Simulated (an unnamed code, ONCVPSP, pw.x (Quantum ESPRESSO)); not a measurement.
What a changed setting does to a pw.x run (diamond As)

Potential: optimised norm-conserving Vanderbilt (ONCV), ONCVPSP 4.0.1, PBE; core [Ar] 3d10, reference 4s1.5 4p3.5; waves: 4s: rc 1.65 bohr, ncon 3, nbas 7, qcut 4.4 1/bohr, 2 projectors, debl 3.2 Ha; 4p: rc 1.85 bohr, ncon 4, nbas 8, qcut 4.7 1/bohr, 2 projectors, debl 1.8 Ha; d scattering state at 0.19 Ha: rc 1.95 bohr, ncon 3, nbas 8, qcut 4.6 1/bohr, 2 projectors, debl 2.2 Ha; local part: polynomial inside 1.10 bohr (lpopt 5, dvloc0 0 Ha); core correction: polynomial model core, fcfact 0.35.

The reference run (k-mesh 8³, cutoffs 75/300 Ry, Fermi–Dirac 0.01 Ry, mixing_beta 0.4, conv_thr 1e-9, no spin) gives -0.08 GPa at 28.643 Å³/atom, where all-electron LAPW gives 0.02 GPa. This run, with its own iteration cap, changes tot_charge to 3, a wrong or extreme entry chosen on purpose.

```
&control
  calculation='scf', prefix='x', pseudo_dir='./', outdir='./tmp', tstress=.true., disk_io='none'
/
&system
  ibrav=0, nat=2, ntyp=1, ecutwfc=75, ecutrho=300, nbnd=12,
  occupations='smearing', smearing='fd', degauss=0.01, tot_charge=3
/
&electrons
  conv_thr=1e-09, mixing_beta=0.4, electron_maxstep=70
/
ATOMIC_SPECIES
As 1.0 As.UPF
CELL_PARAMETERS angstrom
  0.00000000 3.05965764 3.05965764
  3.05965764 0.00000000 3.05965764
  3.05965764 3.05965764 0.00000000
ATOMIC_POSITIONS crystal
As 0.0000 0.0000 0.0000
As 0.2500 0.2500 0.2500
K_POINTS automatic
8 8 8 0 0 0
```

```bash
pw.x < As.scf.in > As.scf.out
```

Q: How does the run end?

A: It converges in 6 iterations; the free energy moves by -4.42 eV/atom and the pressure by -82.39 GPa. The cell is charged against a uniform background, so energy and pressure depend on the zero of the potential and are not those of the crystal.

```
Message from routine setup:
     using ibrav=0 with symmetry is DISCOURAGED, use correct ibrav instead
     lattice parameter (alat)  =       8.1769  a.u.
     unit-cell volume          =     386.5851 (a.u.)^3
     number of electrons       =         7.00
     number of Kohn-Sham states=           12
     kinetic-energy cutoff     =      75.0000  Ry
     charge density cutoff     =     300.0000  Ry
     scf convergence threshold =      1.0E-09
     Exchange-correlation= PBE
     number of k points=    29  Fermi-Dirac smearing, width (Ry)=  0.0100
     iteration #  1     ecut=    75.00 Ry     beta= 0.40
     total energy              =     -35.71901810 Ry
     estimated scf accuracy    <       0.10581913 Ry
     iteration #  2     ecut=    75.00 Ry     beta= 0.40
     total energy              =     -35.70885014 Ry
     estimated scf accuracy    <       0.03054870 Ry
     iteration #  3     ecut=    75.00 Ry     beta= 0.40
     total energy              =     -35.71091130 Ry
     estimated scf accuracy    <       0.00013712 Ry
     iteration #  4     ecut=    75.00 Ry     beta= 0.40
     total energy              =     -35.71096600 Ry
     estimated scf accuracy    <       0.00000143 Ry
     iteration #  5     ecut=    75.00 Ry     beta= 0.40
     total energy              =     -35.71096666 Ry
     estimated scf accuracy    <       0.00000021 Ry
     iteration #  6     ecut=    75.00 Ry     beta= 0.40
     the Fermi energy is     0.9607 ev
!    total energy              =     -35.71096669 Ry
     estimated scf accuracy    <          6.9E-10 Ry
     smearing contrib. (-TS)   =      -0.00959453 Ry
     The total energy is F=E-TS. E is the sum of the following terms:
     one-electron contribution =       0.42949911 Ry
     hartree contribution      =       1.83888407 Ry
     xc contribution           =     -14.67817258 Ry
     ewald contribution        =     -23.29158275 Ry
     convergence has been achieved in   6 iterations
          total   stress  (Ry/bohr**3)                   (kbar)     P=     -824.79
     Message from routine punch:
     Nothing written, as per user request (disk_io='none')
```

The run took about 19 s on one core of a shared host (AMD EPYC 7R43 64-Core Processor, 256 threads, 1004 GiB, load 99).

Quantum ESPRESSO was version 7.5.
